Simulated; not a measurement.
## Competing defect configurations in rocksalt MgS, charge 0

Calculated with an electronic-structure code (density functional theory, PAW, plane waves); no spin–orbit coupling unless a column names it. Supercell S33Mg32, charge 0, a = 10.364 Å, b = 10.364 Å, c = 10.364 Å, α = 90.00°, β = 90.00°, γ = 90.00°, the single k point (¼, ¼, ¼) without its symmetry partners. All starts hold the same atoms, so total energies compare directly. Each was relaxed with PBEsol in a fixed cell; other functionals are single points on PBEsol atoms.

Starts (places in fractions of the cell):
- start 1: an added S started as a split pair with a Mg atom at (0.500, 0.500, 0.500)
- start 2: an added S started as a split pair with a S atom at (0.250, 0.500, 0.500)
- start 3: S started in the widest void at (0.375, 0.375, 0.375)

**Question.** Which start is likely to end lowest, and by about how much?

**Answer.** All starts ended in one structure, by their energies and neighbours.

```
  start  PBEsol energy above the lowest (eV)  HSE06 energy above the lowest (eV)  moment (μB; PBEsol, HSE06)       nearest atoms at the end (Å)
start 1                                 0.00                                0.00                 0 (no spin)  S 2.00, Mg 2.36, Mg 2.37, Mg 2.38
start 2                                 0.00                                0.00                 0 (no spin)  S 2.00, Mg 2.36, Mg 2.37, Mg 2.37
start 3                                 0.00                                0.00                 0 (no spin)  S 2.00, Mg 2.36, Mg 2.37, Mg 2.38
```

In start 1 an atom moved over 1.2 Å, so the end is another structure than the start's name says.

Nearest atoms count from the first placed atom, else from the first vacant site. Each end is a point of small forces, not tested as a minimum, and a lower structure may exist that no start reached.

Wall-clock times with 65 atoms in the input: PBEsol relaxation (3 runs), 5.9 to 8.4 s each; HSE06 single point (3 runs), 13 to 14 s each. They ran on one NVIDIA GB200 GPU, with 8 threads of Arm Neoverse V2. Launch command: `dft run in.yaml --threads 8 --pin off --max-ram 118750MiB --runs-dir r --events-out ev --progress --plain --backend cuda --devices 0, --max-vram 170GiB`. The times give a sense of scale, and aren't a controlled comparison. The hosts were shared with other jobs. The program was a development build.
